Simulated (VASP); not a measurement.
Re (an interface model): relaxation of cell and atoms with r2SCAN

Crystal: Re (an interface model).

```
Re
1.0
     2.76148    0.00000    0.00000
    -1.38074    2.39151    0.00000
     0.00000    0.00000    8.90478
Re
4
Cartesian
  0.0000 0.0000 0.0000
  0.0000 1.5943 2.2262
  1.3807 0.7972 4.4524
  0.0000 1.5943 6.6786
```

The cell was built by a generator and needn't be a form met in nature.

```yaml
Program: VASP 6.6.1
Task: relaxation of cell and atoms
Functional: r2SCAN
Potentials_or_basis: VASP PAW PBE potentials, release 64 (Re)
Cutoff: 520 eV
k_mesh: 19 × 19 × 9
Occupations: methfessel-paxton, width 0.1 eV
Spin: no spin polarisation
Dipole_correction: no
Further_INCAR_settings: ALGO = Normal; EDIFF = 1e-06; IBRION = 2; EDIFFG = -0.01; NSW = 90; ISIF = 3
```

```yaml
Relaxed_volume: 14.70 Å³/atom
Relaxed_cell: a = 2.761 Å, b = 2.761 Å, c = 8.903 Å, α = 90.00°, β = 90.00°, γ = 120.00°
Space_group_after_relaxing_to_0.05_Å: P6_3/mmc (No. 194)
Energy_gained_by_relaxing: 0.0 meV/atom
Ionic_steps: 4
Pressure_after_relaxing: -0.3 GPa
```

Stress tensor (GPa, compression positive):
```
-0.39  0.00  0.00
 0.00 -0.39  0.00
 0.00  0.00 -0.03
```

Final structure:
```
Re
1.0
     2.76148    0.00000    0.00000
    -1.38074    2.39151    0.00000
     0.00000    0.00000    8.90253
Re
4
Cartesian
  0.0000 0.0000 0.0000
  0.0000 1.5943 2.2256
  1.3807 0.7972 4.4513
  0.0000 1.5943 6.6769
```

Levels at points of the mesh, in eV from the Fermi level:
| k point | band 12 | band 13 | band 14 | band 15 | band 16 | band 17 |
| --- | --- | --- | --- | --- | --- | --- |
| (0.00, 0.00, 0.00) | -1.29 | -1.29 | -1.19 | -1.19 | 0.45 | 0.68 |

Wall time 9.4 min on 2 MPI ranks on Intel(R) Xeon(R) 6975P-C (Granite Rapids), with other jobs on the host, peak memory 0.33 GiB a rank.

Caveat: the bands computed are all filled at some k points, so no gap is given; the PAW data sets were made with another functional, which shifts forces and pressure a little. Spin-orbit coupling is left out, which matters for the levels of Re.
